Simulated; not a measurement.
Here is an unrelaxed guess for SrPrI.

```cif
data_structure
_symmetry_space_group_name_H-M 'P 1'
_symmetry_Int_Tables_number 1
_cell_length_a 5.1520
_cell_length_b 5.1520
_cell_length_c 4.8833
_cell_angle_alpha 90.000
_cell_angle_beta 90.000
_cell_angle_gamma 120.000
_cell_volume 112.25
loop_
_atom_site_label
_atom_site_type_symbol
_atom_site_fract_x
_atom_site_fract_y
_atom_site_fract_z
_atom_site_occupancy
Sr1 Sr 0.00000 0.00000 0.00000 1
Pr1 Pr 0.66667 0.33333 0.50000 1
I1 I 0.33333 0.66667 0.00000 1
```

Method: DFT PBE, scalar-relativistic, plane waves, PAW, and for the lanthanide a 4f-in-core norm-conserving potential. Settings: cutoff 660 eV, Γ-centred mesh 6×6×4 on the computed 3-atom cell, Gaussian smearing of 0.10 eV; no spin polarisation.

The zero of energy is the elements' standard structures at the same level; no fitted shifts are applied.

Question: What does a single point on this coarse mesh give?

Answer: The pressure is 4.7 GPa (the mean over three directions, positive in compression), the largest force is 0.00 eV/Å (symmetry fixes the atoms), and the energy is +0.03 eV/atom against the elements. The shortest distance is 2.97 Å.

Question: Is it a good guess?

Answer: A rough one: relaxing gains about 0.23 eV/atom (the start's value is from the coarse mesh, so the gain is rough) in 10 ionic steps and ends at −0.20 eV/atom on the finer mesh. The symmetry stays P-6m2 (No. 187). The volume per atom grows by 8.1 %, from 37.4 to 40.5 Å³. The shortest distance goes from 2.97 Å (Sr–I) to 3.36 Å (Sr–I). The ratio c/a of the conventional cell changes by a factor of 0.75. Conventional cell: a = 5.826 Å, c = 4.128 Å. Around Sr lie 3 I at 3.36 Å, 6 Pr at 3.95 Å and 2 Sr at 4.13 Å; around Pr lie 6 Sr at 3.95 Å, 6 I at 3.95 Å and 2 Pr at 4.13 Å; I is surrounded by 3 Sr at 3.36 Å, 6 Pr at 3.95 Å and 2 I at 4.13 Å.

The last run used a 12×12×12 mesh for its 3-atom cell and Gaussian smearing of 0.10 eV. These runs have no spin–orbit coupling, which can matter for I. The reference form of I is held partly by dispersion forces, which this level lacks. The relaxation can't lower the symmetry of the start, and the grade says only how near the guess is to its own end. A structure relaxed within its symmetry needn't be a true minimum. Another cell of SrPrI relaxed alike, in P4/nmm, lies 200 meV/atom lower, so this cell isn't the stable form at this level.

The lanthanide is trivalent by construction, without f bands, f moments or other valences. The reference runs of the other elements, and any phases without the lanthanide, used 420 eV, which shifts energies against them by under 10 meV/atom. The lanthanide's reference is the lowest of its hcp, dhcp and fcc cells.

Wall time of the runs, where recorded: PBE single point (3 atoms), 21 s; PBE cell relaxation (3 runs, 3 to 6 atoms), 2.3 to 19 min each. They ran on one thread of Intel Xeon at 2.5 GHz (Skylake/Cascade Lake). Launch command: `dft run input.yaml --threads 1 --pin off --max-ram 2560MiB --backend cpu --events-out ev --progress --plain --runs-dir out`. Each time covers all that its run computed. The hosts were shared, and the program was a development build.
